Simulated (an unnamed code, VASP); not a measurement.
**Two plane-wave programs on Fe**

Contents of INCAR:

```
ALGO     = Normal         # electronic algorithm
EDIFF    = 1E-6           # SCF threshold, eV
ENCUT    = 520            # plane-wave cutoff, eV
GGA      = PE             # functional
ISIF     = 2              # what is computed and relaxed
ISMEAR   = 1              # smearing method
LASPH    = T              # aspherical terms in the spheres
LCHARG   = T              # write CHGCAR
LELF     = T              # ELF
LREAL    = F              # projectors in reciprocal space
LVHAR    = T            
LWAVE    = F              # write WAVECAR
NBANDS   = 10             # bands
NELM     = 100            # most SCF steps
PREC     = Accurate       # precision mode
SIGMA    = 0.3            # smearing width, eV
```

File KPOINTS:

```
k-points
0
Gamma
  16 16 16
```

POSCAR

```
Fe
1.0
   -1.3807996972      1.3807996972      1.3807996972
    1.3807996972     -1.3807996972      1.3807996972
    1.3807996972      1.3807996972     -1.3807996972
Fe
1
Direct
    0.0000000000      0.0000000000      0.0000000000
```

Input for the unnamed code:

```yaml
crystal:
  lattice:
    - [-1.3807996972, 1.3807996972, 1.3807996972]
    - [1.3807996972, -1.3807996972, 1.3807996972]
    - [1.3807996972, 1.3807996972, -1.3807996972]
  atoms:
    - { symbol: Fe, position: [0.0, 0.0, 0.0] }
hamiltonian:
  xc: pbe
  pseudopotentials:
    kind: paw
    paw:
      Fe: "pseudopotentials/Fe.paw"
basis:
  ecutwfc: 420
  fft_grid_basis: typed
kpoints:
  mp_grid: { grid: [16, 16, 16], shift: [0, 0, 0] }
magnetization:
  spin_polarized: false
scf:
  occupations: { method: methfessel_paxton, width: 0.3 }
  lower_state_search: "off"
output:
  stress: true
  write_density: true
  write_potential: true
  elf: true
  volumetric_format: npy
```

Alike in both runs: task single point; functional PBE; k mesh 16 × 16 × 16; occupations methfessel-paxton of order 1, width 0.3 eV; no spin polarisation.

|  | VASP | unnamed code |
| --- | --- | --- |
| version | VASP 6.6.1 | unnamed code |
| potentials or method | VASP PAW PBE potentials, release 64 (Fe) | plane waves (420 eV) with PAW, scalar-relativistic |
| plane-wave cutoff (eV) | 520 | 420 |
| valence electrons in the cell | 8 | 16 |

|  | VASP | unnamed code | unnamed code less VASP |
| --- | --- | --- | --- |
| pressure (GPa) | -1.5 | -0.9 | +0.55 |

The two sets of potentials don't hold the same shells in valence.

Caveats: the run has no spin polarisation. Spin polarisation is off, so any magnetic state and its effect on volume and gap are missing.

How long it took:

- unnamed code: 2 s of wall time on 1 thread of an Intel Xeon Platinum 8259CL (Skylake/Cascade Lake), started by `dft run input.yaml --threads 1 --pin off --max-ram 3584MiB --backend cpu --events-out ev --progress --plain --runs-dir out`.

Each run was timed once on a shared host, so it is rough. A run may also have computed things that aren't shown. The unnamed code was a development build.
